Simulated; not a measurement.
# MoC: what the smearing changes

How much do the results for MoC depend on the smearing?

Program: an electronic-structure code. Level of theory: DFT, PBE, all-electron LAPW, scalar-relativistic. These are calculated values, not measurements.

1 further run of the same task is left out (set aside as unsound or not needed).

### Step 1. The starting structure

The structure is cubic, space group Fm-3m (No. 225). Conventional cell: a = 4.368 Å, b = 4.368 Å, c = 4.368 Å, α = 90.00°, β = 90.00°, γ = 90.00°. Around Mo (site symmetry m-3m) lie 6 C at 2.18 Å. C (site symmetry m-3m) has 6 Mo at 2.18 Å as nearest neighbours.

Coordinates:

```cif
data_structure
_symmetry_space_group_name_H-M 'Fm-3m'
_symmetry_Int_Tables_number 225
_cell_length_a 4.3679
_cell_length_b 4.3679
_cell_length_c 4.3679
_cell_angle_alpha 90.000
_cell_angle_beta 90.000
_cell_angle_gamma 90.000
_cell_volume 83.33
loop_
_atom_site_label
_atom_site_type_symbol
_atom_site_symmetry_multiplicity
_atom_site_Wyckoff_symbol
_atom_site_fract_x
_atom_site_fract_y
_atom_site_fract_z
_atom_site_occupancy
Mo1 Mo 4 a 0.00000 0.00000 0.00000 1
C1 C 4 b 0.50000 0.00000 0.00000 1
```

The file gives the conventional cell by its symmetry; the runs use the cell typed in the input.

The cell was relaxed by PAW from a hypothetical start (rocksalt type); it needn't be the stable phase of this composition.

Atoms are numbered in the order of the input: Mo1, C2.

### Step 2. With Gaussian smearing of 0.2 eV

input.yaml

```yaml
crystal:
  lattice:
    - [0.0, 2.1839327113, 2.1839327113]
    - [2.1839327113, 0.0, 2.1839327113]
    - [2.1839327113, 2.1839327113, 0.0]
  atoms:
    - { symbol: Mo, position: [0.0, 0.0, 0.0] }
    - { symbol: C, position: [0.5, 0.5, 0.5] }
kpoints:
  mp_grid: { grid: [16, 16, 16] }
scf:
  occupations: { method: gaussian, width: 0.2 }
hamiltonian:
  xc: pbe
  pseudopotentials: { kind: all_electron, lapw: { basis_error: 0.00025 } }
output:
  forces: true
  stress: true
  eigenvalues: true
```

### Step 3. With Fermi–Dirac smearing of 0.01 eV

Changes to input.yaml since step 2:

```diff
@@ -11,3 +11,3 @@
 scf:
-  occupations: { method: gaussian, width: 0.2 }
+  occupations: { method: fermi_dirac, width: 0.01 }
 hamiltonian:
```

### Step 4. With cold smearing of 0.15 eV

Changes to input.yaml since step 3:

```diff
@@ -11,3 +11,3 @@
 scf:
-  occupations: { method: fermi_dirac, width: 0.01 }
+  occupations: { method: cold, width: 0.15 }
 hamiltonian:
```

### Step 5. With Methfessel–Paxton smearing of 0.2 eV

Changes to input.yaml since step 4:

```diff
@@ -11,3 +11,3 @@
 scf:
-  occupations: { method: cold, width: 0.15 }
+  occupations: { method: methfessel_paxton, width: 0.2 }
 hamiltonian:
```

### Step 6. With tetrahedron filling

Changes to input.yaml since step 5:

```diff
@@ -11,3 +11,3 @@
 scf:
-  occupations: { method: methfessel_paxton, width: 0.2 }
+  occupations: { method: tetrahedron }
 hamiltonian:
```

(Steps that only read results are left out.)

Before running it: what results should come out? Wanted: pressure, lowest to highest.

**Answer**, as computed:

| quantity | value |
| --- | --- |
| largest change of energy from «Gaussian smearing of 0.2 eV» (zero smearing) | -0.7 meV/atom (tetrahedron filling) |
| pressure, lowest to highest (LAPW) | -0.24 to -0.07 GPa |

**Reading.** Across the runs the energy spans 0.9 meV/atom. The pressure spans 0.17 GPa (LAPW, the tetrahedron run left out, since its derivatives are unreliable).

Timing: 5 timed runs behind this (inputs of 2 atoms) took 20 to 23 s of wall time each (median 21 s), on one thread (processor not recorded). The program was a development build.
